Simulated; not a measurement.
# Bi started on an O site in orthorhombic Pca2_1 HfO2, 96 atoms, charge −1 (first site at 0.617, 0.270, 0.500 in fractions of the cell)

All numbers come from an electronic-structure code (PAW, plane waves, no spin–orbit coupling) at the single k point (¼, ¼, ¼) without its symmetry partners. The atoms were relaxed with PBEsol in a fixed cell; other functionals are single points on those atoms unless said otherwise. The valence top and gap of the host come from the perfect supercell at Γ, which can miss a band edge that doesn't fold there, HSE06 (atoms relaxed with HSE06) gap 6.24 eV. The charge correction uses an assumed dielectric constant of 28.

Cell: a = 10.457 Å, b = 10.035 Å, c = 10.083 Å, α = 90.00°, β = 90.00°, γ = 90.00°.

Nearest atoms after relaxation, from the placed atom (for vacancies from the middle of the vacant sites): O at 2.57 Å, Hf at 2.59 Å, Hf at 2.62 Å, O at 2.70 Å, Hf at 2.72 Å, O at 2.77 Å, O at 2.79 Å, O at 3.01 Å.

Chemical potentials μ are those of reference phases of the elements at zero temperature by the same functional (the usual solids, diamond for C, grey Sn, and the molecules H2, N2, O2, F2, Cl2, Br2 and S8).

```
                      functional  E(defect) − E(host) − Σ nμ + q·E_VBM (eV)  monopole (eV)  alignment (eV)  formation energy at E_F = VBM (eV)  moment (μB)             wall time, shared host
HSE06 (atoms relaxed with HSE06)                                      19.44           0.07           -0.14                               19.37  0 (no spin)  98 s on NVIDIA GB200 (relaxation)
```

HSE06 (atoms relaxed with HSE06) one-electron levels near the gap (the ten most localised at most), from the host's valence top, not corrected for the charge's images:

```
level (eV)  spin  filling  atoms sharing it  element of the atom with most weight
     -0.16  both     2.00              23.4                                     O
     -0.13  both     2.00              32.1                                spread
     -0.07  both     2.00              36.2                                spread
     -0.01  both     2.00              23.0                                     O
      0.04  both     2.00              24.5                                     O
      0.10  both     2.00              17.2                                     O
      2.58  both     2.00               6.5                                    Bi
      3.05  both     2.00               5.7                                    Bi
      3.26  both     2.00               6.3                                    Bi
      6.03  both     0.00              26.5                                    Hf
```

All elements are taken at their own reference at once; growth conditions shift these energies, within the limits that competing phases set.

One k point and a cell of this size can leave errors of several tenths of an eV in such numbers.
